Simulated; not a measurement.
**Ba2TaCrO6, double type: a single point and what it writes**

One self-consistent run on Ba2TaCrO6, double type (a structure type of another compound, with these elements put in), nothing relaxed, to see its forces and stress, its levels, and how its atoms share the electrons.

Method: DFT, PBE, with U_eff = 3.69 eV on Cr d, collinear spin, plane waves, PAW.

## Step 1: The cell

It takes space group Fm-3m (No. 225, cubic). Conventional cell: a = 7.942 Å, b = 7.942 Å, c = 7.942 Å, α = 90.00°, β = 90.00°, γ = 90.00°. Cr (site symmetry m-3m) is surrounded by 6 O at 1.98 Å. Around Ta (site symmetry m-3m) lie 6 O at 1.99 Å. Ba (site symmetry -43m) has 12 O at 2.81 Å as nearest neighbours. O (site symmetry 4mm) is surrounded by 1 Cr at 1.98 Å and 1 Ta at 1.99 Å and 4 Ba at 2.81 Å.

Coordinates:

```
Cr Ta Ba O
1.0
     0.00000    3.97094    3.97094
     3.97094    0.00000    3.97094
     3.97094    3.97094    0.00000
Cr Ta Ba O
1 1 2 6
Direct
  0.00000 0.00000 0.00000
  0.50000 0.50000 0.50000
  0.25000 0.25000 0.25000
  0.75000 0.75000 0.75000
  0.75057 0.24943 0.24943
  0.24943 0.75057 0.75057
  0.24943 0.75057 0.24943
  0.75057 0.24943 0.75057
  0.24943 0.24943 0.75057
  0.75057 0.75057 0.24943
```

Its first density is an earlier solution for the same cell, read from a checkpoint. That solution has Cr1 up. Earlier runs from 5 starts met this one state alone.

## Step 2: The run

The input, input.yaml:

```yaml
crystal:
  lattice:
    - [0.0, 3.97094494, 3.97094494]
    - [3.97094494, 0.0, 3.97094494]
    - [3.97094494, 3.97094494, 0.0]
  atoms:
    - { symbol: Cr, position: [0.0, 0.0, 0.0], spin: 3.0 }
    - { symbol: Ta, position: [0.5, 0.5, 0.5] }
    - { symbol: Ba, position: [0.25, 0.25, 0.25] }
    - { symbol: Ba, position: [0.75, 0.75, 0.75] }
    - { symbol: O, position: [0.750570082, 0.249429918, 0.249429918] }
    - { symbol: O, position: [0.249429918, 0.750570082, 0.750570082] }
    - { symbol: O, position: [0.249429918, 0.750570082, 0.249429918] }
    - { symbol: O, position: [0.750570082, 0.249429918, 0.750570082] }
    - { symbol: O, position: [0.249429918, 0.249429918, 0.750570082] }
    - { symbol: O, position: [0.750570082, 0.750570082, 0.249429918] }
kpoints:
  mp_grid: { grid: [5, 5, 5], shift: [0, 0, 0] }
  band_path:
    path:
      - [0.0, 0.0, 0.0]
      - [0.5, 0.0, 0.5]
      - [0.625, 0.25, 0.625]
      - [0.375, 0.375, 0.75]
      - [0.0, 0.0, 0.0]
      - [0.5, 0.5, 0.5]
      - [0.5, 0.25, 0.75]
      - [0.5, 0.0, 0.5]
    npoints: 10
magnetization:
  spin_polarized: true
scf:
  occupations: { method: fermi_dirac }
  lower_state_search: "off"
  max_iter: 200
hamiltonian:
  pseudopotentials: { kind: paw }
  xc: pbe
  hubbard:
    projectors: all-electron-ortho-atomic
    sites: [{ species: Cr, l: d, u_eff: 3.69 }]
basis:
  ecutwfc: 420
  fft_grid_basis: typed
output:
  forces: true
  stress: true
  eigenvalues: true
  bader: true
  populations: true
  elf: true
  write_potential: true
  volumetric_format: npy
  dos:
    e_range: [-12, 8]
    de: 0.05
    projected: { site_lists: { Ba: [Ba], Cr: [Cr], O: [O], Ta: [Ta] } }
  write_density: true
checkpoint:
  read: saved_state
```

Run with:

```bash
$ dft run input.yaml --threads 2 --pin off --max-ram 5120MiB --backend cpu --events-out ev --progress --plain --runs-dir out
```

The program printed, cut to the lines that bear on the results:

```text
Warning: checkpoint.read: basis.xc_grid differs: saved 1, current 2 (points along each axis for each point of the dense box; where the key is left out runs that use forces, runs that use the stress, dielectric runs by a finite field, finite-displacement phonons, runs of [...]
Warning: RAYON_NUM_THREADS=2 ignored (pool sized by the plan → 2); use --threads N
Cr: projections on atomic orbitals take those of the free atom [Ne] 3s2 3p6 3d5 4s1, of charge +0.00 (hamiltonian.pseudopotentials.projection_atoms); the dataset's partial waves leave at most 7.0e-7 of an orbital's norm unspanned inside its sphere
Ta: projections on atomic orbitals take those of the free atom [Kr 4d10 4f14] 5s2 5p6 5d3 6s2, of charge +0.00 (hamiltonian.pseudopotentials.projection_atoms); the dataset's partial waves leave at most 6.0e-5 of an orbital's norm unspanned inside its sphere
Ba: projections on atomic orbitals take those of the free atom [Kr 4d10] 5s2 5p6 6s2, of charge +0.00 (hamiltonian.pseudopotentials.projection_atoms); the dataset's partial waves leave at most 9.7e-6 of an orbital's norm unspanned inside its sphere
O: projections on atomic orbitals take those of the free atom [He] 2s2 2p4, of charge +0.00 (hamiltonian.pseudopotentials.projection_atoms); the dataset's partial waves leave at most 1.9e-8 of an orbital's norm unspanned inside its sphere
[...]
Pseudopotentials: kind: paw
Pseudopotential: Cr, paw, valence charge 14, recommended cutoff 420 eV (normal), Cr.paw
Pseudopotential: Ta, paw, valence charge 13, recommended cutoff 420 eV (normal), Ta.paw
[...]
  atom   1  Cr    -0.00000000    -0.00000000    -0.00000000
  atom   2  Ta     0.00000000    -0.00000000    -0.00000000
  atom   3  Ba    -0.00000000    -0.00000000     0.00000000
  atom   4  Ba    -0.00000000    -0.00000000     0.00000000
  atom   5  O      0.38929117     0.00000000    -0.00000000
  atom   6  O     -0.38929117    -0.00000000     0.00000000
  atom   7  O     -0.00000000     0.38929117     0.00000000
  atom   8  O      0.00000000    -0.38929117     0.00000000
[...]
--- Stress (GPa, compression-positive) ---
       11.865940      -0.000000       0.000000
        0.000000      11.865940      -0.000000
       -0.000000       0.000000      11.865940
  P = ⅓ Tr σ = 11.8659 GPa (118.659 kbar)
--- Band table (eV; the first three rows and the last of 20) ---
[...]
Occupation matrices written to <dir>
--- Löwdin populations: 10 sites ---
  site symbol       q [e]    m [muB]
     0     Cr     12.7628     2.8312
     1     Ta     11.5666     0.0581
     2     Ba      8.2077     0.0081
     3     Ba      8.2077     0.0081
     4      O      6.9077     0.0055
     5      O      6.9077     0.0055
     6      O      6.9077     0.0055
     7      O      6.9077     0.0055
     8      O      6.9077     0.0055
     9      O      6.9077     0.0055
  spilling = 0.009751 (of n_electrons = 83.000000)
--- Bader charges: 10 sites ---
  site symbol  charge [e]  shift [e]    m [muB]
     0     Cr      1.8623     0.0016     2.7654
     1     Ta      2.8254     0.0062     0.0317
     2     Ba      1.5245     0.0000     0.0102
     3     Ba      1.5245     0.0000     0.0102
     4      O     -1.2895     0.0013     0.0304
     5      O     -1.2895     0.0013     0.0304
     6      O     -1.2895     0.0013     0.0304
     7      O     -1.2895     0.0013     0.0304
     8      O     -1.2895     0.0013     0.0304
     9      O     -1.2895     0.0013     0.0304
  estimated error of the sums over rays = 7.0e-4 e
```

It took 58 s on 2 threads of Arm Neoverse V1, shared host; peak memory 0.93 GiB.

## Step 3: Forces on the atoms, stress on the cell

The largest forces, with each atom's nearest neighbour:

| atom | force (eV/Å) | nearest | distance (Å) | direction |
| --- | --- | --- | --- | --- |
| O10 | 0.389 | Cr1 | 1.98 | (others are as near) |
| O6 | 0.389 | Cr1 | 1.98 | (others are as near) |
| O9 | 0.389 | Cr1 | 1.98 | (others are as near) |
| O5 | 0.389 | Cr1 | 1.98 | (others are as near) |
| O7 | 0.389 | Cr1 | 1.98 | (others are as near) |
| O8 | 0.389 | Cr1 | 1.98 | (others are as near) |

Principal stresses (compression positive): 11.87, 11.87, 11.87 GPa; their mean, the pressure, is 11.87 GPa.

## Step 4: The band path (bands.tsv)

From bands.tsv, levels at the corners of the path, in eV from the valence-band top on the mesh:

| point | band 42 up | band 43 up | band 44 up | band 45 up | band 39 down | band 40 down | band 41 down | band 42 down |
| --- | --- | --- | --- | --- | --- | --- | --- | --- |
| Γ | -0.52 | -0.52 | 3.01 | 3.01 | -0.49 | -0.49 | 2.71 | 2.71 |
| X | 0.02 | 0.02 | 3.02 | 3.31 | -1.21 | -0.55 | 2.92 | 4.56 |
| U | -0.12 | -0.05 | 3.39 | 3.57 | -1.38 | -0.70 | 3.44 | 4.48 |
| K | -0.12 | -0.05 | 3.39 | 3.57 | -1.38 | -0.70 | 3.44 | 4.48 |
| Γ | -0.52 | -0.52 | 3.01 | 3.01 | -0.49 | -0.49 | 2.71 | 2.71 |
| L | -0.29 | -0.29 | 3.98 | 3.98 | -1.15 | -1.08 | 4.03 | 4.03 |
| W | -0.38 | 0.00 | 3.24 | 3.68 | -0.94 | -0.94 | 3.87 | 3.87 |
| X | 0.02 | 0.02 | 3.02 | 3.31 | -1.21 | -0.55 | 2.92 | 4.56 |

The same bands between the corners:

```
distance (1/Å)  band 42 up  band 43 up  band 44 up  band 45 up
          0.00       -0.52       -0.52        3.01        3.01
          0.24       -0.47       -0.47        3.01        3.49
          0.47       -0.10       -0.10        3.02        3.76
          0.71        0.02        0.02        3.02        3.36
          0.85        0.01        0.02        3.05        3.31
          0.93       -0.02        0.00        3.18        3.34
          1.01       -0.08       -0.02        3.37        3.40
          1.12       -0.15       -0.05        3.39        3.62
          1.26       -0.32       -0.03        3.37        3.74
          1.41       -0.25       -0.04        3.37        3.71
          1.56       -0.12       -0.05        3.39        3.57
          1.81       -0.33       -0.25        3.42        3.99
          2.06       -0.55       -0.50        3.25        3.74
          2.31       -0.55       -0.53        3.03        3.07
          2.53       -0.59       -0.56        3.12        3.12
          2.74       -0.56       -0.56        3.57        3.57
          2.94       -0.33       -0.33        3.98        3.98
          3.14       -0.29       -0.27        3.98        3.99
          3.30       -0.37       -0.16        3.80        3.95
          3.47       -0.39       -0.05        3.42        3.77
          3.64       -0.38        0.00        3.24        3.68
          3.76       -0.19        0.00        3.23        3.58
          3.88       -0.05        0.01        3.17        3.38
          4.00        0.02        0.02        3.04        3.31
```

## Step 5: Total and projected density of states

Counts of states in windows (eV from the Fermi level; tetrahedra), total and projected:

| from | to | total | up | down | Cr d | O p | Ta d |
| --- | --- | --- | --- | --- | --- | --- | --- |
| -8.0 | -7.0 | 0.07 | 0.07 | 0.00 | 0.00 | 0.05 | 0.01 |
| -7.0 | -6.0 | 4.91 | 3.00 | 1.91 | 0.53 | 3.39 | 0.51 |
| -6.0 | -5.0 | 6.17 | 3.61 | 2.55 | 1.27 | 3.68 | 0.69 |
| -5.0 | -4.0 | 8.71 | 4.18 | 4.53 | 0.60 | 6.53 | 0.88 |
| -4.0 | -3.0 | 6.67 | 2.85 | 3.82 | 0.44 | 5.62 | 0.17 |
| -3.0 | -2.0 | 10.03 | 4.88 | 5.14 | 0.40 | 9.04 | 0.09 |
| -2.0 | -1.0 | 2.45 | 2.41 | 0.04 | 0.80 | 1.53 | 0.02 |
| -1.0 | 0.0 | 0.00 | 0.00 | 0.00 | 0.00 | 0.00 | 0.00 |
| 0.0 | 1.0 | 0.00 | 0.00 | 0.00 | 0.00 | 0.00 | 0.00 |
| 1.0 | 2.0 | 1.21 | 0.60 | 0.62 | 0.60 | 0.14 | 0.34 |
| 2.0 | 3.0 | 6.03 | 3.98 | 2.05 | 1.34 | 1.35 | 2.73 |
| 3.0 | 4.0 | 5.50 | 0.52 | 4.99 | 3.01 | 0.78 | 0.94 |

On the mesh the valence top lies at -1.45 eV and the conduction bottom at 1.26 eV on this scale.

## Step 6: Populations, charges, moments

By element, from the tables in the log (a charge is positive for electrons lost): Löwdin charges also hold the electrons that the projection spills.

| element | atoms | Bader charge (e) | Bader volume (Å³) | Löwdin charge (e) | Bader moment, size (μB) |
| --- | --- | --- | --- | --- | --- |
| Cr | 1 | +1.86 | 7.5 | +1.24 | 2.77 |
| Ta | 1 | +2.83 | 9.0 | +1.43 | 0.03 |
| Ba | 2 | +1.52 | 19.8 | +1.79 | 0.01 |
| O | 6 | -1.29 | 11.5 | -0.91 | 0.03 |

Löwdin charges rest on a small set of atomic orbitals that misses 1.0 % of the electrons, so they need not add up to the cell's charge and can differ from Bader's even in sign.

Eigenvalues of the corrected shells' occupation matrices:

| atom | shell | spin | eigenvalues |
| --- | --- | --- | --- |
| Cr1 | d | up | 0.31 0.31 0.98 0.98 0.98 |
| Cr1 | d | down | 0.10 0.10 0.10 0.24 0.24 |

The main site moments: Cr1 up.

## Step 7: Maps of the fields

Maps in the plane spanned by b and c at height 0.250 along a (axes of the input's cell), one cell: b runs left to right (17 points from zero), c bottom to top (17 points), 60° apart. Near the nuclei they are pseudo-fields.

Valence density. Ten steps from '0' (0.09 e/Å³) to '9' (7.55 e/Å³), finer at the low end (step k begins (100^(k/10) - 1)/99 of the way up):
```
12332110113332111
23565410024665321
13689741125798531
12599963124799852
11479985223589963
10146875322357763
10013454322234543
11111222222222221
23443200123321101
35565420024553100
35666652025786411
25653564224899741
14652365313699952
12465566411479863
10246665410145653
10024555310012332
11111233211111121
```

ELF. Ten even steps from '0' (0.00) to '9' (0.87):
```
13674100015762111
15999730048998411
16988983148978941
04982696127953882
11796598213885796
10289998301489997
10016887200137885
01210243100012441
27986100112321100
59999930037886300
69966993048999830
39910399128956971
18940069606962894
13994169811898897
10499999920279996
10038999710014653
01111365201110111
```

Atoms within 0.2 Å of the plane, in fractions of b and c: Ba at (0.25, 0.25), O at (0.75, 0.75), O at (0.75, 0.25), O at (0.25, 0.75).

Scans along the contacts give these minima of the density:

| contact | length (Å) | minimum at (fraction) | density (e/Å³) | ELF |
| --- | --- | --- | --- | --- |
| Cr1–O5 | 1.981 | deep in a PAW sphere | – | – |
| Ta2–O5 | 1.990 | 0.53 | 0.837 | 0.23 |
| Ba3–O5 | 2.808 | 0.55 | 0.183 | 0.09 |

```
fraction  Cr1–O5  Ta2–O5  Ba3–O5
     0.2    9.97    4.59    1.33
     0.3    3.47    3.47    1.18
     0.4   0.915    1.74   0.511
     0.5   0.596    0.87   0.204
     0.6   0.948    1.06   0.227
     0.7    2.09    2.14   0.626
     0.8    4.49     4.5    2.31
```

(Smooth valence density in e/Å³ at fractions of each contact.)

## Step 8: Outcome

| quantity | value |
| --- | --- |
| largest force | 0.389 eV/Å on O |
| pressure | 11.9 GPa |
| gap (mesh and path) | 2.69 eV, between the spins |
| least direct gap | 3.00 eV |
| gap on the mesh, spin up / down | 3.01 / 3.20 eV |
| Bader charges | Cr +1.86, Ta +2.83, Ba +1.52, O -1.29 e |
| net moment | 3.00 μB per cell |
| largest moment | 2.77 μB on Cr (Bader basin) |

What this shows: It is gapped: 2.69 eV, with the least direct gap at 3.00 eV; within 0.7 eV of the edges the states project mainly on O p (73 %) and Cr d (22 %) below and Cr d (50 %) and Ta d (28 %) above. Spin-orbit coupling is left out, and with elements this heavy it can move the gap by tenths of an eV. At the density minimum between Ba and O (2.81 Å) the ELF is 0.09 and the density 0.18 e/Å³, a closed-shell (ionic or weak) contact. With forces up to 0.39 eV/Å (on O), a relaxation would move the atoms. Ta loses most charge (+2.83 e on average) and O gains most (-1.29 e).
